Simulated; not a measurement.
Theory: DFT PBE, scalar-relativistic, plane waves, PAW. Settings: cutoff 420 eV, Γ-centred meshes spaced at most about 0.3 Å⁻¹, and about 0.25 Å⁻¹ or finer for metals (2π included), Gaussian smearing. No spin polarisation.

These are static total energies at zero pressure.

Two relaxed structures of Y₃TaF₂:

1.

```yaml
crystal:
  lattice:
    - [3.44986, 0.00000, 0.00000]
    - [-1.72493, 2.98766, 0.00000]
    - [0.00000, 0.00000, 23.43023]
  atoms:
    - { symbol: Y, position: [0.33333, 0.66667, 0.55834] }
    - { symbol: Y, position: [0.00000, 0.00000, 0.85783] }
    - { symbol: Y, position: [0.66667, 0.33333, 0.70739] }
    - { symbol: Y, position: [0.66667, 0.33333, 0.44166] }
    - { symbol: Y, position: [0.00000, 0.00000, 0.14217] }
    - { symbol: Y, position: [0.33333, 0.66667, 0.29261] }
    - { symbol: Ta, position: [0.33333, 0.66667, 0.04023] }
    - { symbol: Ta, position: [0.66667, 0.33333, 0.95977] }
    - { symbol: F, position: [0.00000, 0.00000, 0.62891] }
    - { symbol: F, position: [0.33333, 0.66667, 0.78917] }
    - { symbol: F, position: [0.00000, 0.00000, 0.37109] }
    - { symbol: F, position: [0.66667, 0.33333, 0.21083] }
```

2.

```yaml
crystal:
  lattice:
    - [4.02271, 0.00000, 0.00000]
    - [0.00000, 4.02271, 0.00000]
    - [0.00000, 0.00000, 8.36028]
  atoms:
    - { symbol: Y, position: [0.50000, 0.00000, 0.82706] }
    - { symbol: Y, position: [0.00000, 0.50000, 0.17294] }
    - { symbol: Y, position: [0.50000, 0.50000, 0.50000] }
    - { symbol: Ta, position: [0.00000, 0.00000, 0.50000] }
    - { symbol: F, position: [0.00000, 0.00000, 0.00000] }
    - { symbol: F, position: [0.50000, 0.50000, 0.00000] }
```

Question: Which form is favoured at zero pressure, and by what margin per atom?

Answer: Cell 1 is lower, by 71 meV/atom. Cell 1 has space group P-3m1 (No. 164), 20.1 Å³/atom and no gap on its mesh; cell 2 has space group P-4m2 (No. 115), 22.5 Å³/atom and no gap. Counting F atoms around Ta and Y (those within 1.25 times the shortest such distance or 1.15 times the sum of covalent radii, 1.27 where that leaves under three; a plus sign parts nearer from farther groups; the shortest distance is added where it exceeds 1.18 times the sum of covalent radii; a slash parts the counts of unlike sites), cell 1 has Y 3/6, Ta 3 from 4.5 Å and cell 2 has Y 4/2+8 from 4.2 Å, Ta 2+8 from 4.2 Å. The denser one is the lower, and pressure would at first widen the difference. Both come from invented guesses. The lowest form computed isn't among them: it has space group P-62m (No. 189), 24.2 Å³/atom and lies 65 meV/atom below the best shown.

These runs have no spin–orbit coupling, which can matter for Ta. Cells relaxed within their symmetry can be saddle points. Some structure types and database cells were kept out of the candidates from the start, so a known form may be missing.
